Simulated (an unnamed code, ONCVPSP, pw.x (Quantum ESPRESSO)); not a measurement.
**From atom to crystal: ONCV potential for tantalum**

```
Element                 : Ta (Z = 73)
Generator               : ONCVPSP 4.0.1.1 (patched build)
Type                    : optimised norm-conserving Vanderbilt (ONCV)
Functional              : PBE
Relativity              : scalar-relativistic
Frozen core             : [Xe] 4f14
Valence charge          : 5
Reference configuration : 5d3 6s2
Partial waves           : 6s: rc 2.55 bohr, ncon 4, nbas 9, qcut 2.4 1/bohr, 3 projectors, debl 2.9 Ha; p scattering state at 0.17 Ha: rc 2.55 bohr, ncon 5, nbas 10, qcut 2.9 1/bohr, 2 projectors, debl 3.8 Ha; 5d: rc 1.95 bohr, ncon 3, nbas 6, qcut 5.5 1/bohr, 1 projector
Local potential         : polynomial inside 1.35 bohr (lpopt 5, dvloc0 6 Ha)
Core correction         : none
```

Atomic tests: cutoffs needed: 12 Ha and 15 Ha (the cutoffs (Ha) at which the residual kinetic energy of the hardest occupied pseudo-wave falls to 1 and 0.1 mHa per electron) The cutoffs count occupied waves only; projector 2 of the p channel, the hardest unoccupied one, needs 65 Ha at the loose tolerance.; ghost test: no bound ghost flagged; GHOST(+) flagged for p at 95.3 eV, s at 105.4 eV; largest excitation error: +214 meV (all-electron minus pseudo) for 5d2 6s0, out of 4 test configurations.

Crystal test: sc Ta in pw.x 7.5, no spin, 12³ k-points, Fermi–Dirac smearing 0.01 Ry, cutoffs 35/140 Ry. The reference is all-electron LAPW (unnamed code) with the same functional, mesh and smearing; V0 and B0 come from Birch–Murnaghan fits to the pressures at five volumes. Errors are pseudo minus all-electron; Δ is the rms difference of the E(V) curves that follow from these fits, minima aligned, over ±6 % about the mean V0. Mesh and smearing are coarse, so the numbers serve the comparison and aren't converged zero-temperature values; the lattice is a test structure that the element need not adopt.

| V (Å³/atom) | P all-electron (GPa) | P pseudo (GPa) |
| --- | --- | --- |
| 19.357 | 10.29 | 5.73 |
| 19.867 | 5.78 | 1.92 |
| 20.376 | 1.79 | -1.48 |
| 20.885 | -1.75 | -4.50 |
| 21.395 | -4.87 | -7.20 |

All-electron: a0 = 2.742 Å (V0 = 20.63 Å³/atom), B0 = 143.1 GPa.

Pseudopotential: mean pressure error (GPa): -3.35; a0 (Å): 2.721; a0 error (%): -0.78; B0 error (%): -6.7; Δ (meV/atom): 14.8. This is a poor potential for the solid.

At the middle volume, how do free energy and pressure move when the wave cutoff is lowered (ecutrho kept at four times it)?

```
cutoff (Ry)  shift of F (meV/atom)  shift of P (GPa)
         16                +1272.6            -26.37
         21                 +270.2             -8.95
         28                  +28.3             +0.21
```

The run at the middle volume (84 k-points, 8 iterations) took about 4.7 s on one core of a shared host (Neoverse-N1, 64 threads, 124 GiB, load 54).
